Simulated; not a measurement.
Crystal: BIr.

```
B Ir
1.0
     2.73593    0.00000    0.00000
     0.00000    2.73593    0.00000
     0.00000    0.00000    2.73593
B Ir
1 1
Direct
  0.50000 0.50000 0.50000
  0.00000 0.00000 0.00000
```

The cell was built by a generator and needn't be a form met in nature.

* Program: an electronic-structure code
* Task: relaxation of cell and atoms
* Functional: HSEsol
* Potentials or basis: built-in PAW
* Cutoff: 420 eV (not typed: the program's choice for these potentials)
* k mesh: 5 × 5 × 5
* Occupations: fermi-dirac, width 0.05 eV
* Spin: no spin polarisation

At the start: volume 10.24 Å³/atom.

Where does the relaxation end?

It ends after 5 steps and the volume is 9.87 Å³/atom (-3.6 %); space group Pm-3m (No. 221, to 0.05 Å).

Step by step:
| step | energy change (eV) | largest force (eV/Å) | volume (Å³) |
| --- | --- | --- | --- |
| 1 | 0.0000 | 0.0000 | 20.48 |
| 2 | -0.0166 | 0.0000 | 19.23 |
| 3 | -0.0330 | 0.0000 | 19.77 |
| 4 | -0.0331 | 0.0000 | 19.74 |
| 5 | -0.0326 | 0.0000 | 19.74 |

Final structure:
```cif
data_structure
_symmetry_space_group_name_H-M 'P 1'
_symmetry_Int_Tables_number 1
_cell_length_a 2.7024
_cell_length_b 2.7024
_cell_length_c 2.7024
_cell_angle_alpha 90.000
_cell_angle_beta 90.000
_cell_angle_gamma 90.000
_cell_volume 19.74
loop_
_atom_site_label
_atom_site_type_symbol
_atom_site_fract_x
_atom_site_fract_y
_atom_site_fract_z
_atom_site_occupancy
B1 B 0.50000 0.50000 0.50000 1
Ir1 Ir 0.00000 0.00000 0.00000 1
```

Caveat: the k mesh is coarse (spacing up to 0.46 Å⁻¹), so the values aren't converged, least of all with exact exchange; the plane-wave basis is chosen anew once the cell has moved, so the energies of steps on either side of that aren't comparable; the PAW data sets come from PBE, with cores solved anew for the run's functional, which leaves a small shift of forces and pressure.

A run of the HSEsol cell relaxation behind this (2 atoms in its input) took 37 s on 2 threads of Intel Xeon Platinum 8259CL (Skylake/Cascade Lake), with a peak memory of 0.69 GiB. The command was `dft run input.yaml --threads 2 --pin off --max-ram 5632MiB --backend cpu --events-out ev --progress --plain --runs-dir out`. The host was shared with other jobs. The program was a development build.
